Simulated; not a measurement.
An input:

```yaml
crystal:
  lattice:
    - [0.0, 2.5042186553, 2.5042186553]
    - [2.5042186553, 0.0, 2.5042186553]
    - [2.5042186553, 2.5042186553, 0.0]
  atoms:
    - { symbol: Cr, position: [0.125, 0.125, 0.125], spin: -1.748 }
    - { symbol: Cr, position: [0.875, 0.875, 0.875], spin: 1.748 }
hamiltonian:
  xc: pbesol
  pseudopotentials:
    kind: paw
    paw:
      Cr: "pseudopotentials/Cr.paw"
basis:
  ecutwfc: 420
  fft_grid_basis: typed
kpoints:
  mp_grid: { grid: [12, 12, 12], shift: [0, 0, 0] }
magnetization:
  spin_polarized: true
scf:
  occupations: { method: fermi_dirac, width: 0.05 }
  lower_state_search: "off"
output:
  stress: true
```

Output

```
Warning: the record states the generating functional pbe (its physics header spells it `PBE`), which answers neither for hamiltonian.xc's functional nor for the pbesol family's — results may be inconsistent (PPs are generated against a specific XC)
Engine: dft, aarch64-unknown-linux-gnu
Pseudopotentials: kind: paw
Pseudopotential: Cr, paw, valence charge 14, recommended cutoff 420 eV (normal) 
Functional definition: PBEsol
  exchange = pbesol_x
  correlation = pbesol_c
Crystal: 2 atoms, lattice volume = 31.408 Å³
Basis set: ecut = 420 eV, 609 PW (Γ)
Bands: 20, of which v1, the nominal top of the filled ones, is band 14 counted from 1 (13 counted from 0)
Symmetry: 24 space group operations
Space group: F-43m (ITA 216), of the structure as read, at distance tolerance 3.2e-5 Å
Magnetic group: BNS 227.130 (UNI 1632), of the structure as read, at distance tolerance 3.2e-5 Å
k-points: 72 of 1728 (time reversal used)
Non-local potential: Cr, projectors of the file, l = 0: 3, l = 1: 2, l = 2: 3, l = 3: 1
PAW form: soft (Blöchl's): semilocal exchange-correlation on the pseudo side does not see the compensation charge
PAW frozen core: Cr, regenerated for the run's functional, and the local potential with it (the file was generated under x = pbe(κ = 0.804, μ = 0.2195149727645171), c = pbe(β = 0.06672455060314922))
PAW one-centre angular grid: Cr, 590 points (default); XC on 64 Gauss nodes
Initial density: superposition of atomic densities (chi_scale 0.1, normalization cell)
Starting moments: Σ|m| = 3.496 μB on 2 of 2 sites
Starting magnetic order: antiferromagnet; an inversion exchanges its spin sublattices: spin-degenerate at every k-point
Initial wavefunctions: pseudopotential atomic-orbital guess
Functional: x = pbesol(κ = 0.804, μ = 0.12345679012345678), c = pbesol(β = 0.046)
SCF iter   1: F=—  HF=-6694.740159 eV  |F-HF|=—  |Δ(HF+E_count)|=         —  Δρ=7.10e-2 (↑7.10e-2 ↓7.10e-2)  dr2=3.52e0  dr2_m=4.33e-1  M=-0.000 μB ∫|m|=2.738 μB  β_m=0.30  ethr=3.10e-3  ⟨swp⟩=3.1  Hψ=10896  notcnv=0
spin=Collinear: Kerker preconditioning applied to the charge; magnetization (m = ρ↑ − ρ↓) channel mixes plain (no charge-response kernel on spin).
SCF iter   2: F=—  HF=-6694.074422 eV  |F-HF|=—  |Δ(HF+E_count)|=   6.66e-1  Δρ=3.23e-2 (↑3.23e-2 ↓3.23e-2)  dr2=7.11e-1  dr2_m=8.59e-2  M=-0.000 μB ∫|m|=2.978 μB  β_m=0.30  ethr=3.10e-3  ⟨swp⟩=2.5  Hψ=6126  notcnv=0  defer=106
SCF iter   3: F=—  HF=-6693.958833 eV  |F-HF|=—  |Δ(HF+E_count)|=   1.16e-1  Δρ=1.20e-2 (↑1.20e-2 ↓1.20e-2)  dr2=3.66e-2  dr2_m=1.63e-2  M=0.000 μB ∫|m|=3.191 μB  β_m=1.00  ethr=2.54e-3  ⟨swp⟩=2.1  Hψ=4340  notcnv=0  defer=106
SCF iter   4: F=—  HF=-6693.999512 eV  |F-HF|=—  |Δ(HF+E_count)|=   4.07e-2  Δρ=6.63e-3 (↑6.57e-3 ↓6.63e-3)  dr2=1.41e-3  dr2_m=1.21e-2  M=-0.000 μB ∫|m|=3.381 μB  β_m=1.00  ethr=1.31e-4  ⟨swp⟩=2.2  Hψ=6562  notcnv=0  defer=76
SCF iter   5: F=—  HF=-6693.997297 eV  |F-HF|=—  |Δ(HF+E_count)|=   2.21e-3  Δρ=4.75e-3 (↑4.75e-3 ↓4.64e-3)  dr2=2.57e-3  dr2_m=5.70e-3  M=0.000 μB ∫|m|=3.493 μB  β_m=1.00  ethr=5.03e-6  ⟨swp⟩=2.1  Hψ=4526  notcnv=0  defer=74
SCF iter   6: F=—  HF=-6693.998421 eV  |F-HF|=—  |Δ(HF+E_count)|=   1.12e-3  Δρ=2.93e-3 (↑2.16e-3 ↓2.93e-3)  dr2=1.67e-3  dr2_m=1.38e-3  M=-0.000 μB ∫|m|=3.549 μB  β_m=1.00  ethr=5.03e-6  ⟨swp⟩=2.0  Hψ=4010  notcnv=0  defer=72
SCF iter   7: F=—  HF=-6694.003856 eV  |F-HF|=—  |Δ(HF+E_count)|=   5.43e-3  Δρ=2.39e-3 (↑2.39e-3 ↓2.21e-3)  dr2=7.50e-4  dr2_m=1.28e-3  M=0.000 μB ∫|m|=3.599 μB  β_m=0.30  ethr=5.03e-6  ⟨swp⟩=1.8  Hψ=3148  notcnv=0  defer=72
Mixer restart at iter 7: flushing history
spin-set hold released at iteration 7 (site moments contracting): the magnetisation degrees of freedom join the quasi-Newton model from the next iteration; the mixer history was flushed
SCF iter   8: F=—  HF=-6694.009658 eV  |F-HF|=—  |Δ(HF+E_count)|=   5.80e-3  Δρ=3.11e-3 (↑2.69e-3 ↓3.11e-3)  dr2=2.67e-4  dr2_m=2.35e-3  M=0.000 μB ∫|m|=3.631 μB  β_m=0.56  ethr=2.68e-6  ⟨swp⟩=1.6  Hψ=3135  notcnv=0  defer=72
SCF iter   9: F=—  HF=-6694.018883 eV  |F-HF|=—  |Δ(HF+E_count)|=   9.23e-3  Δρ=7.44e-3 (↑7.44e-3 ↓9.18e-4)  dr2=2.31e-2  dr2_m=3.41e-3  M=0.001 μB ∫|m|=3.737 μB  β_m=0.22  ethr=9.53e-7  ⟨swp⟩=2.2  Hψ=5307  notcnv=0  defer=72  recentre
SCF iter  10: F=—  HF=-6694.013820 eV  |F-HF|=—  |Δ(HF+E_count)|=   5.06e-3  Δρ=3.72e-3 (↑2.00e-3 ↓3.72e-3)  dr2=1.24e-3  dr2_m=2.30e-3  M=-0.000 μB ∫|m|=3.682 μB  β_m=0.31  ethr=9.53e-7  ⟨swp⟩=2.1  Hψ=5569  notcnv=0  defer=72
SCF iter  11: F=—  HF=-6694.017780 eV  |F-HF|=—  |Δ(HF+E_count)|=   3.96e-3  Δρ=2.28e-3 (↑2.28e-3 ↓2.13e-3)  dr2=2.96e-5  dr2_m=1.39e-3  M=0.000 μB ∫|m|=3.778 μB  β_m=0.52  ethr=9.53e-7  ⟨swp⟩=2.2  Hψ=4284  notcnv=0  defer=72
SCF iter  12: F=—  HF=-6694.020967 eV  |F-HF|=—  |Δ(HF+E_count)|=   3.19e-3  Δρ=3.75e-4 (↑3.75e-4 ↓3.36e-4)  dr2=3.58e-6  dr2_m=3.43e-5  M=-0.000 μB ∫|m|=3.964 μB  β_m=0.74  ethr=1.06e-7  ⟨swp⟩=3.0  Hψ=6522  notcnv=0  defer=72
SCF iter  13: F=—  HF=-6694.020989 eV  |F-HF|=—  |Δ(HF+E_count)|=   2.20e-5  Δρ=6.50e-5 (↑6.09e-5 ↓6.50e-5)  dr2=1.18e-6  dr2_m=6.75e-7  M=-0.000 μB ∫|m|=3.953 μB  β_m=0.87  ethr=1.28e-8  ⟨swp⟩=2.0  Hψ=4954  notcnv=0  defer=72
SCF iter  14: F=—  HF=-6694.020992 eV  |F-HF|=—  |Δ(HF+E_count)|=   2.29e-6  Δρ=2.87e-5 (↑2.83e-5 ↓2.87e-5)  dr2=6.58e-7  dr2_m=9.44e-8  M=-0.000 μB ∫|m|=3.954 μB  β_m=0.93  ethr=4.23e-9  ⟨swp⟩=2.0  Hψ=4838  notcnv=0  defer=72
SCF iter  15: F=-6694.020992 eV  HF=-6694.020992 eV  |F-HF|=7.47e-10  |Δ(HF+E_count)|=   1.16e-7  Δρ=5.99e-6 (↑5.26e-6 ↓5.99e-6)  dr2=1.49e-8  dr2_m=5.45e-9  M=-0.000 μB ∫|m|=3.954 μB  ethr=3.57e-10  ⟨swp⟩=2.0  Hψ=9142  notcnv=0
SCF 1 converged in 15 iterations: F = -6694.020992 eV  dr2 = 1.49e-8
SCF converged after 15 iterations
Magnetization: -0.0000 μB (14.0000 up, 14.0000 down)
Absolute magnetization: 3.9539 μB (∫|ρ↑−ρ↓|, with the PAW one-centre terms)
Spin contamination: 1.3912 ħ² per cell (⟨S²⟩ above its minimum at these occupations)
Per-site moments (μB) at R_I (Å): [(-1.74732867623571, 0.8945957509997914), (1.747327233421401, 0.8945957509997914)]
Free energy (F): -6694.020992 eV
Harris-Foulkes:  -6694.020992 eV  (|F-HF|=7.47e-10)
Internal energy: -6694.008765 eV  (E = F + TS)
E sigma→0 (E₀):  -6694.014878 eV
Entropy (-TS):   -0.012227 eV (-6.113 meV/atom)
Fermi energy:    13.024402 eV
--- Per-component energies (eV) ---
  E_band       = -439.850057
  E_kinetic    = 694.651797
  E_local      = -3356.216632  (includes V_loc(G=0)·N_el)
  E_nonlocal   = 176.411362
  E_hartree    = 1448.767331
  E_xc         = -274.945812
  E_vxc        = -352.187708  (∫ρ·V_xc dr)
  E_paw        = -2347.454979  (= ΣΔE_a)
  E_vpaw       = -500.044947  (= ΣTr[D̂ρ^β])
  E_aug_tail   = 0.000704  (compensation charges beyond the density's cutoff)
  E_ewald      = -3035.542535
  E_core_change = 0.319999  (= ΣΔE_core)
  E_smearing   = -0.012227  (= −TS)
  E_closure    = 0.000000  (closes the sum)
  Σ components = -6694.020992   (vs F -6694.020992, Δ=0.00e0)
--- Stress (GPa, compression-positive) ---
        7.600396       0.000000       0.000000
        0.000000       7.600396      -0.000000
        0.000000      -0.000000       7.600396
  P = ⅓ Tr σ = 7.6004 GPa (76.004 kbar)
```

Time and hardware: the PBEsol equation of state behind this (2 atoms in its input) took 5.2 s (wall time) on 2 threads (processor not recorded). The program was a development build.
